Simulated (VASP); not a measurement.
# KI: on-the-fly training of a machine-learned force field

KI, Cmcm (no. 63), 16 atoms in the cell. PBEsol, machine-learned force field (on-the-fly training); PAW potentials I, K_pv (PBE set).

Atoms in the training cell: 16; Temperature the field is meant for (K): 300; Ensemble of the training: NpT, Langevin, temperature ramp.

## Input

INCAR:
```
ALGO     = Normal         # electronic algorithm
EDIFF    = 1E-6           # SCF threshold, eV
ENCUT    = 230            # plane-wave cutoff, eV
GGA      = PS             # functional
IBRION   = 0              # ionic algorithm
ISIF     = 3              # what is computed and relaxed
ISMEAR   = 0              # smearing method
ISYM     = 0            
KPAR     = 4            
LANGEVIN_GAMMA= 10 10        
LANGEVIN_GAMMA_L= 5            
LASPH    = True           # aspherical terms in the spheres
LCHARG   = False          # write CHGCAR
LREAL    = Auto         
LWAVE    = False          # write WAVECAR
MDALGO   = 3            
ML_LMLFF = True         
ML_MB    = 1200         
ML_MCONF = 600          
ML_MODE  = train        
NELM     = 80             # most SCF steps
NELMIN   = 4            
NSW      = 3000           # ionic steps
NWRITE   = 0            
PMASS    = 100          
POTIM    = 2              # step
PREC     = Normal         # precision mode
RANDOM_SEED= 317038 0 0   
SIGMA    = 0.05           # smearing width, eV
TEBEG    = 90           
TEEND    = 390           
```

KPOINTS:
```
k-points
0
Monkhorst-Pack
  2 2 2
```

POSCAR:
```
KI
1.0
    5.025320000000     -8.510454000000      0.000000000000
    5.025320000000      8.510454000000      0.000000000000
    0.000000000000      0.000000000000      8.676589000000
I K
8 8
Direct
    0.079766121121      0.410659188011      0.748282539679
    0.078390310238      0.926629611734      0.750758637289
    0.579352233768      0.414049412449      0.755177696701
    0.588682746521      0.930835808034      0.741471335125
    0.408754188570      0.079804567424      0.251402964509
    0.410069590428      0.569249519490      0.241956106437
    0.918078553167      0.074408037609      0.245067324003
    0.923640924554      0.582966158820      0.245923988622
    0.249520139930      0.255370746540     -0.011361769272
    0.251924589723      0.745010171131     -0.001197396061
    0.742229532604      0.242375403041     -0.000261985956
    0.751877194826      0.744489152977     -0.002739719471
    0.248262232737      0.238707804175      0.501554429275
    0.239252053940      0.747502820123      0.504955318196
    0.737114220625      0.239032770701      0.492381453397
    0.750043537867      0.750351150076      0.486249690138
```

Commands:
```
cat potpaw_PBE.64/I/POTCAR potpaw_PBE.64/K_pv/POTCAR > POTCAR
# POSCAR: the crystal's sites, moved at random by about 0.06 A along each axis
mpirun -np 4 vasp_std > vasp.out
cp ML_ABN ../ML_AB.train
cp ML_FFN ../ML_FF.train
```

## Result

- MD steps with a DFT calculation: 214
- MD steps: 3000
- Force error on the training data while learning (meV/Å): 4.5
- Energy error on the training data while learning (meV/atom): 0.129
- Last threshold of the force error (eV/Å): 0.0028

Errors on the training data as learning went on:

| MD step | Energy (meV/atom) | Forces (meV/Å) | Stress (kbar) |
|---|---|---|---|
| 1 | 5.498 | 5.9 | 9.27 |
| 17 | 0.007 | 4.1 | 0.02 |
| 68 | 0.039 | 4.4 | 0.06 |
| 214 | 0.044 | 4.4 | 0.06 |
| 541 | 0.083 | 4.4 | 0.08 |
| 734 | 0.078 | 4.2 | 0.07 |
| 1056 | 0.079 | 4.2 | 0.06 |
| 1354 | 0.087 | 4.2 | 0.07 |
| 1467 | 0.113 | 4.2 | 0.06 |
| 1749 | 0.120 | 4.3 | 0.07 |
| 2110 | 0.116 | 4.4 | 0.08 |
| 2338 | 0.121 | 4.4 | 0.08 |
| 2776 | 0.127 | 4.5 | 0.07 |
| 3000 | 0.129 | 4.5 | 0.08 |

DFT calculations in each fifth of the run: 49, 41, 49, 37, 38.

ML_LOGFILE:
```
ML_LOGFILE 0.2.5

* MEMORY INFORMATION ********************

Estimated memory consumption for ML force field generation (MB):

Persistent allocations for force field  :    259.1
|
|-- CMAT for basis  :     49.7
|-- SINV for basis  :     12.5
|-- FMAT for basis  :    167.0
|-- DESC for basis  :      5.8
|-- DESC product matrix  :      6.4

Persistent allocations for ab initio data     :      1.0
|
|-- Ab initio data  :      0.9
|-- Ab initio data (new)  :      0.0

Temporary allocations for sparsification  :     86.8
|
|-- SVD matrices  :     86.7

Other temporary allocations  :     37.4
|
|-- Descriptors  :      6.4
|-- Regression  :     28.6
|-- Prediction  :      2.4

Total memory consumption  :    396.6

********************

* MACHINE LEARNING SETTINGS ********************

General settings
------------------------------------------------------------
Machine learning operation mode in strings (supertag)  :         train (I) ML_MODE
Machine learning operation mode  :             0     ML_ISTART
Machine learning force field type  :        kernel     ML_TYPE
Controls the verbosity of the output at each MD step when machine learning is used  :             1     ML_OUTPUT_MODE
[... 436 lines left out ...]

Program part                                         system clock (sec)       cpu time (sec)
---------------------------------------------------|--------------------|-------------------
Setup (file I/O, parameters,...)                   |              0.238 |              0.207
Descriptor and design matrix                       |             12.835 |             12.456
Sparsification of configurations                   |              1.704 |              1.668
Regression                                         |              2.979 |              2.844
Prediction                                         |             18.200 |             17.420
---------------------------------------------------|--------------------|-------------------
TOTAL                                              |             35.957 |             34.596

********************
```

Limits: this is another structure than the stable one of the compound; these errors are on the data that the field was fitted to, not on fresh structures.

VASP 6.6.1 took 1613 s on 4 cores (Intel Xeon 6975P-C (Granite Rapids)), a shared host.
